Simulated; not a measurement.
All numbers below come from DFT PBE, scalar-relativistic, plane waves, PAW. Settings: cutoff 420 eV, Γ-centred meshes spaced at most about 0.3 Å⁻¹, and about 0.25 Å⁻¹ or finer for metals (2π included), Gaussian smearing. No spin polarisation.

Temperature and zero-point effects are left out.

Compare these two cells of ScAlSbP₃, each relaxed at this level.

A.

```
CELL_PARAMETERS angstrom
4.73982 0.00000 0.00000
0.00000 4.73982 0.00000
0.00000 0.00000 5.51361
ATOMIC_POSITIONS crystal
Sc 0.00000 0.00000 0.00000
Al 0.50000 0.50000 0.50000
Sb 0.50000 0.50000 0.00000
P 0.00000 0.50000 0.50000
P 0.50000 0.00000 0.50000
P 0.00000 0.00000 0.50000
```

B.

```
CELL_PARAMETERS angstrom
4.86858 0.00000 0.00000
0.00000 3.48724 4.20856
0.00000 -3.48724 4.20856
ATOMIC_POSITIONS crystal
Sc 0.00000 0.24536 0.24536
Al 0.00000 0.80475 0.80475
Sb 0.50000 0.96151 0.96151
P 0.00000 0.53802 0.53802
P 0.50000 0.06947 0.39607
P 0.50000 0.39607 0.06947
```

Problem. Which is lower in energy, and by how much?

Solution. A is lower, by 84 meV/atom. A has space group P4/mmm (No. 123), 20.6 Å³/atom and no gap on its mesh; B has space group Amm2 (No. 38), 23.8 Å³/atom and no gap. Counting P or Sb atoms around Al and Sc (for each partner element, those within 1.25 times its shortest distance or 1.15 times the sum of covalent radii, where it is the nearest in units of that sum or under 1.3; a plus sign parts groups by distance over the sum of covalent radii), A has Sc 6, Al 6 and B has Sc 5+2, Al 3. A holds P–P nets (shortest 2.37 Å); B holds P–P pairs (shortest 2.28 Å). The denser one is the lower, and pressure would at first widen the difference. In A, Sc is surrounded by 2 P at 2.76 Å and 4 Sb at 3.35 Å; Al is surrounded by 4 P at 2.37 Å and 2 Sb at 2.76 Å; Sb is surrounded by 2 Al at 2.76 Å and 4 Sc at 3.35 Å; around P on a site of symmetry mmm lie 2 Al at 2.37 Å and 2 P at 2.37 Å; 1 more site not described. In B, Sc has 1 P at 2.46 Å, 4 P at 2.69 Å and 2 Sb at 3.41 Å; Al is surrounded by 1 P at 2.25 Å and 2 Sb at 2.77 Å; around Sb lie 2 P at 2.55 Å, 2 Al at 2.77 Å and 2 P at 3.04 Å; P on a site of symmetry mm2 is surrounded by 1 Al at 2.25 Å and 1 Sc at 2.46 Å; 1 more site not described. Both come from invented guesses.

These runs have no spin–orbit coupling, which can matter for Sb. Cells relaxed within their symmetry can be saddle points.
